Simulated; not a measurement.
## What a trial cell of ZnOsW relaxes into

Theory: DFT PBE, scalar-relativistic, plane waves, PAW. Cutoff 420 eV, Γ-centred k mesh, Gaussian smearing, no spin polarisation in the final step.

ZnOsW was placed on the sites of a reported KZnP cell (P6_3/mmc, No. 194), with Zn in place of K, Os in place of Zn, W in place of P, at a guessed volume.

```
CELL_PARAMETERS angstrom
3.48818 0.00000 0.00000
-1.74409 3.02085 0.00000
0.00000 0.00000 8.64796
ATOMIC_POSITIONS crystal
Zn 0.00000 0.00000 0.00000
Zn 0.00000 0.00000 0.50000
Os 0.33333 0.66667 0.75000
Os 0.66667 0.33333 0.25000
W 0.33333 0.66667 0.25000
W 0.66667 0.33333 0.75000
```

Steps on the 6×6×2 mesh (6 atoms). 12 of 18 steps are shown, and the free energy counts from the last. Trial steps that were taken back and renewals of the plane-wave basis can be among the rows.

| step | ΔF (meV/atom) | V (Å³/atom) | P (GPa) |
| --- | --- | --- | --- |
| 1 | 3310.3 | 15.19 | 121.49 |
| 3 | 1287.2 | 18.12 | 31.68 |
| 4 | 889.6 | 18.82 | 9.78 |
| 6 | 604.8 | 18.10 | -2.10 |
| 7 | 451.0 | 17.51 | -6.06 |
| 9 | 176.3 | 15.73 | -0.56 |
| 10 | 147.1 | 15.46 | -2.29 |
| 12 | 142.3 | 15.23 | -0.33 |
| 13 | 50.5 | 15.23 | 7.56 |
| 15 | 36.3 | 15.35 | 3.77 |
| 16 | 0.6 | 15.55 | -0.17 |
| 18 | 0.0 | 15.53 | 0.09 |

Steps on the 12×12×8 mesh (6 atoms). 4 of 7 steps are shown, and the free energy counts from the last.

| step | ΔF (meV/atom) | V (Å³/atom) | P (GPa) |
| --- | --- | --- | --- |
| 1 | 2.2 | 15.42 | -0.22 |
| 2 | 0.4 | 15.40 | -0.03 |
| 3 | 0.1 | 15.41 | -0.31 |
| 7 | 0.0 | 15.39 | 0.00 |

A final relaxation ran on a 12×12×8 mesh. The relaxed crystal, P6_3/mmc (No. 194):

```
Zn Os W
1.0
     4.51879    0.00000    0.00000
    -2.25940    3.91339    0.00000
     0.00000    0.00000    5.22227
Zn Os W
2 2 2
Direct
  0.00000 0.00000 0.00000
  0.00000 0.00000 0.50000
  0.33333 0.66667 0.75000
  0.66667 0.33333 0.25000
  0.33333 0.66667 0.25000
  0.66667 0.33333 0.75000
```

```
Volume per atom          : 15.39 Å³
Density                  : 15.80 g/cm³
Energy over the elements : 0.36 eV/atom
Gap on the 12×12×8 mesh  : 0 eV (a metal)
```

The zero of energy is the elements' standard structures at the same level; no fitted shifts are applied.

The final run used a 12×12×8 mesh on its 6-atom cell and 0.10 eV smearing. For metals, differences of a few meV/atom aren't resolved. Spin–orbit coupling is left out.

Symmetry constrained the relaxation, so the result can be a saddle point.

Cost: 4 runs of about 5.6 core-minutes in all, on Arm Neoverse V1 (shared hosts).